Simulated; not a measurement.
# CdO: stress in a strained cell

CdO is deformed so: z strained by +1 % at fixed volume. What stress and forces result, by LAPW, PAW and all-electron datasets made for the crystal?

Method: DFT PBE, scalar-relativistic.

1 further run of the same task is left out (set aside as unsound or not needed).

## 1. The starting structure

The structure is cubic, space group Pm-3m (No. 221). The conventional cell has a = 2.933 Å, b = 2.933 Å, c = 2.933 Å, α = 90.00°, β = 90.00°, γ = 90.00°. Around Cd (site symmetry m-3m) lie 8 O at 2.54 Å. O (site symmetry m-3m) has 8 Cd at 2.54 Å as nearest neighbours.

As a file:

```cif
data_structure
_symmetry_space_group_name_H-M 'P 1'
_symmetry_Int_Tables_number 1
_cell_length_a 2.9325
_cell_length_b 2.9325
_cell_length_c 2.9325
_cell_angle_alpha 90.000
_cell_angle_beta 90.000
_cell_angle_gamma 90.000
_cell_volume 25.22
loop_
_atom_site_label
_atom_site_type_symbol
_atom_site_fract_x
_atom_site_fract_y
_atom_site_fract_z
_atom_site_occupancy
Cd1 Cd 0.00000 0.00000 0.00000 1
O1 O 0.50000 0.50000 0.50000 1
```

Atoms are numbered in the order of the input: Cd1, O2.

## 2. The deformed structure

Space group Pm-3m before, P4/mmm after.

## 3. LAPW, all electrons

input.yaml reads:

```yaml
crystal:
  lattice:
    - [2.9179802537, 0.0, 0.0]
    - [0.0, 2.9179802537, 0.0]
    - [0.0, 0.0, 2.9618592001]
  atoms:
    - { symbol: Cd, position: [0.0, 0.0, 0.0] }
    - { symbol: O, position: [0.5, 0.5, 0.5] }
kpoints:
  mp_grid: { grid: [13, 13, 13] }
scf:
  occupations: { method: fermi_dirac, width: 0.03 }
hamiltonian:
  xc: pbe
  pseudopotentials: { kind: all_electron, lapw: { basis_error: 0.00025 } }
output:
  forces: true
  stress: true
  eigenvalues: true
```

Started as:

```sh
$ dft run input.yaml --threads 1 --pin off --max-ram 2048MiB --backend cpu --events-out ev --progress --plain --runs-dir out
```

## 4. PAW on the default files

Edit input.yaml of step 3 so:

```diff
@@ -14,3 +14,3 @@
   xc: pbe
-  pseudopotentials: { kind: all_electron, lapw: { basis_error: 0.00025 } }
+  pseudopotentials: { kind: paw }
 output:
@@ -19 +19,2 @@
   eigenvalues: true
+  efg: { contact_densities: true }
```

## 5. Datasets made for this crystal

Edit input.yaml of step 4 so:

```diff
@@ -14,3 +14,3 @@
   xc: pbe
-  pseudopotentials: { kind: paw }
+  pseudopotentials: { kind: all_electron, datasets: crystal }
 output:
```

(Steps that only read results are left out.)

What does the calculation give? Wanted: pressure; largest shear or deviatoric stress.

As calculated:

```
                                 quantity                                             value
                                 pressure  LAPW -0.02, PAW 0.01, crystal datasets -0.02 GPa
largest shear or deviatoric stress (LAPW)                                          2.45 GPa
```

In words: The largest part of the stress beyond the pressure is 2.45 GPa in size, in the zz component; the atoms are carried along and not relaxed. No run of the undeformed cell stands beside it, so the pressure holds what the given cell had before the change. PAW: stress within 0.03 GPa of LAPW. Crystal datasets: stress within 0.01 GPa of LAPW.

Run times: 3 timed runs behind this (inputs of 2 atoms) took 5 to 39 s of wall time each, on one thread of Arm Neoverse V1. The hosts were shared, so the times are rough. The program was a development build.
